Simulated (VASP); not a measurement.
Here is a VASP 6.6.1 calculation.

File INCAR:

```
PREC = Accurate ; ENCUT = 520
EDIFF = 1E-7 ; ISMEAR = -1
SIGMA = 0.05 ; LREAL = False
LASPH = True ; NELM = 60
ALGO = Fast ; ISIF = 2
LWAVE = False ; LCHARG = False
GGA = PE ; NBANDS = 67
```

File KPOINTS:

```
regular mesh
0
Gamma
  2 2 1
```

File POSCAR:

```
Mo4Se9
1.0
    6.6400000000      0.0000000000      0.0000000000
   -3.3200000000      5.7504090000      0.0000000000
    0.0000000000      0.0000000000     15.1500000000
Mo Se
4 9
Direct
    0.0121784530      0.0247415445      0.1671576238
    0.0049461518      0.5213754361      0.1663440264
    0.5159273767      0.0325110788      0.1662476568
    0.5156584014      0.5214189112      0.1663244224
    0.3464414012      0.1921318988      0.2777663366
    0.3438029314      0.1909820675      0.0556119472
    0.3456294140      0.6921479846      0.2720016502
    0.3454783111      0.6919539115      0.0589287129
    0.8452065668      0.1919468685      0.2777502310
    0.8465685409      0.1908542505      0.0556518152
    0.8448626697      0.6904141949      0.2778188119
    0.8462090180      0.6931632167      0.0556510231
    0.3459938029     -0.3051259484      0.4205675248
```

Potentials or basis: VASP PAW PBE potentials, release 64 (Mo_sv, Se).

The run is started by

```sh
$ cat potpaw_PBE.64/Mo_sv/POTCAR potpaw_PBE.64/Se/POTCAR > POTCAR
$ mpirun -np 1 vasp_std > vasp.out
```

Task: Predict the largest force.

Result: 0.046 eV/Å.

Task: Predict the band gap on the k mesh.

Result: 1.34 eV, indirect (least direct gap 1.36 eV).

Forces in eV/Å, atoms in the order of the input:
```
Mo  -0.004  0.008  0.003
Mo   0.007  0.004 -0.007
Mo   0.002 -0.009  0.005
Mo  -0.004  0.010  0.000
Se  -0.002 -0.004  0.035
Se   0.000 -0.003 -0.028
Se  -0.002 -0.002 -0.027
Se   0.005 -0.008 -0.033
Se  -0.007  0.002  0.035
Se  -0.001  0.000 -0.031
Se   0.000  0.011  0.032
Se   0.001  0.000 -0.028
Se   0.004 -0.009  0.045
```

Caveat: the k mesh is coarse (spacing up to 0.55 Å⁻¹), so the values aren't converged. PBE gaps usually lie below the measured ones, often by a third to a half.

Time and hardware: the PBE single point behind this (13 atoms in its input) needed 7.2 min (wall time) on one MPI rank of Intel Xeon Platinum 8559C (Emerald Rapids). The host was shared, so the time is rough.
